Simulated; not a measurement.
Computed with an electronic-structure code, DFT PBE, scalar-relativistic, plane waves, PAW. All cells share a 420 eV cutoff and Γ-centred k meshes spaced about 0.3 Å⁻¹ or finer (0.25 for metals, 2π included). No spin polarisation.

These are static total energies at zero pressure.

Compare these two cells of Zr2Pb2O3, each relaxed at this level.

A.

Space group P4/mmm (No. 123). a = 3.159 Å, b = 3.159 Å, c = 13.145 Å, α = 90.00°, β = 90.00°, γ = 90.00°
```tsv
atom	site	symmetry	x	y	z
Zr	2g	4mm	0.0000	0.0000	0.8528
Pb	2h	4mm	0.5000	0.5000	0.6217
O	1a	4/mmm	0.0000	0.0000	0.0000
O	2h	4mm	0.5000	0.5000	0.8519
```

B.

Space group P-3m1 (No. 164). a = 3.344 Å, b = 3.344 Å, c = 14.501 Å, α = 90.00°, β = 90.00°, γ = 120.00°
```tsv
atom	site	symmetry	x	y	z
Zr	2d	3m.	0.6667	0.3333	0.9082
Pb	2d	3m.	0.3333	0.6667	0.4022
O	2d	3m.	0.3333	0.6667	0.8460
O	1a	-3m.	0.0000	0.0000	0.0000
```

Question: Which form is favoured at zero pressure, and by what margin per atom?

Answer: B is lower, by 23 meV/atom. A has space group P4/mmm (No. 123), 18.7 Å³/atom and no gap on its mesh; B has space group P-3m1 (No. 164), 20.1 Å³/atom and no gap. Counting O atoms around Pb and Zr (those within 1.25 times the shortest such distance or 1.15 times the sum of covalent radii; a plus sign parts nearer from farther groups; the shortest distance is added where it exceeds 1.18 times the sum of covalent radii), A has Zr 1+4, Pb 1 from 3.0 Å and B has Zr 3+3, Pb 3 from 4.1 Å. In A, around Zr lie 1 O at 1.93 Å, 4 O at 2.23 Å and 4 Zr at 3.16 Å; Pb has 1 O at 3.03 Å and 5 Pb at 3.16–3.20 Å; O on a site of symmetry 4/mmm is surrounded by 2 Zr at 1.93 Å; 1 more site not described. In B, around Zr lie 3 O at 2.13 Å and 3 O at 2.35 Å; Pb has 9 Pb at 3.34–3.43 Å; O on a site of symmetry 3m is surrounded by 3 Zr at 2.13 Å; 1 more site not described. Both come from trial cells of a structure search.

The k mesh leaves some 4 meV/atom of noise in the energy of each metallic cell. No dispersion correction is applied, so the spacing and binding between layers, chains or molecules are poorly described (P-3m1), and this can change margins and order among such cells. These runs have no spin–orbit coupling, which can matter for Pb. Trial moments fell under 0.15 μB along the way in P4/mmm and P-3m1; another start might hold them. B has imaginary phonons (to 193i cm⁻¹), so it is a saddle point at this level. Other cells relaxed within their symmetry can be saddle points.

B is favoured over A by 23 meV/atom, and both cells are best read as zirconium oxide slabs alternating with double layers of lead. With Pb no closer to O than 3.03 Å in A and 4.1 Å in B, lead is probably near zero-valent, leaving zirconium formally trivalent. Pb 6p bands and the remaining Zr 4d electrons would both fit the absence of a gap.

B gives Zr six oxygen neighbours instead of five and packs Pb more closely, much as in the elemental metal. Stronger ionic bonding and better metallic packing may therefore explain its lower energy, but the untreated dispersion could also contribute to the difference, and the total energies don't separate these effects.

Because B is a saddle point, a distorted descendant should lie lower still, so the result favours this structural family over undistorted A rather than establishing B itself as a phase. A's smaller volume suggests that compression would work in its favour. Stability against separation into zirconium dioxide and metallic phases remains untested.

Wall times, where recorded: PBE single point (2 runs, 7 atoms), 46 to 58 s each on one thread; PBE cell relaxation (2 runs, 7 atoms), 62 s to 5.6 min each on one thread; PBE phonon run, 23 min on 3 threads. They ran on Intel Xeon at 2.5 GHz (Skylake/Cascade Lake). Launch command of the longest: `dft run input.yaml --threads 3 --pin off --max-ram 7680MiB --backend cpu --events-out ev --progress --plain --runs-dir out`. This isn't a like-for-like benchmark. The hosts were shared with other jobs. The program was a development build.
